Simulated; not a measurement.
**LaSe (rocksalt): the equilibrium volume**

At what volume is LaSe (rocksalt) free of pressure?

Method: DFT PBEsol, scalar-relativistic, plane waves, PAW.

## 1. The starting structure

Symmetry: Fm-3m, No. 225, cubic system. The conventional cell has a = 6.068 Å, b = 6.068 Å, c = 6.068 Å, α = 90.00°, β = 90.00°, γ = 90.00°. La (site symmetry m-3m) has 6 Se at 3.03 Å as nearest neighbours. Around Se (site symmetry m-3m) lie 6 La at 3.03 Å.

Coordinates:

```cif
data_structure
_symmetry_space_group_name_H-M 'Fm-3m'
_symmetry_Int_Tables_number 225
_cell_length_a 6.0681
_cell_length_b 6.0681
_cell_length_c 6.0681
_cell_angle_alpha 90.000
_cell_angle_beta 90.000
_cell_angle_gamma 90.000
_cell_volume 223.44
loop_
_atom_site_label
_atom_site_type_symbol
_atom_site_symmetry_multiplicity
_atom_site_Wyckoff_symbol
_atom_site_fract_x
_atom_site_fract_y
_atom_site_fract_z
_atom_site_occupancy
La1 La 4 b 0.50000 0.00000 0.00000 1
Se1 Se 4 a 0.00000 0.00000 0.00000 1
```

## 2. At the starting volume

The input, input.yaml:

```yaml
crystal:
  lattice:
    - [0.0, 3.0340465809, 3.0340465809]
    - [3.0340465809, 0.0, 3.0340465809]
    - [3.0340465809, 3.0340465809, 0.0]
  atoms:
    - { symbol: La, position: [0.5, 0.5, 0.5] }
    - { symbol: Se, position: [0.0, 0.0, 0.0] }
basis:
  ecutwfc: 420
  ecutrho_ratio: 4
kpoints:
  mp_grid: { grid: [10, 10, 10] }
hamiltonian:
  xc: pbesol
scf:
  occupations: { method: gaussian, width: 0.05 }
output:
  forces: true
  stress: true
  eigenvalues: true
```

On the command line:

```sh
> dft run input.yaml --threads 8 --pin off --max-ram 15360MiB --backend cpu --events-out ev --progress --plain --runs-dir out
```

The runs that follow: A step to a new volume; A step to a new volume.

Before running it: what results should come out? Wanted: volume; pressure; conventional cell; gap on the mesh.

The runs gave:

```
         quantity                                                                      value
           volume                                                             27.264 Å³/atom
         pressure                                                                   0.00 GPa
conventional cell  a = 6.020 Å, b = 6.020 Å, c = 6.020 Å, α = 90.00°, β = 90.00°, γ = 90.00°
  gap on the mesh                                                               none (metal)
```

In words: From the first run shown, the volume went from 27.93 to 27.26 Å³/atom (-2.4 %) in 3 runs, where the pressure is zero within 0.01 GPa. Spin polarisation wasn't allowed in this run.

Cost: 3 timed runs behind this (PBEsol single point; inputs of 2 atoms) took 0.49 to 0.5 s of wall time each, on 8 threads of Arm Neoverse V2. The hosts were shared with other jobs. The program was a development build.
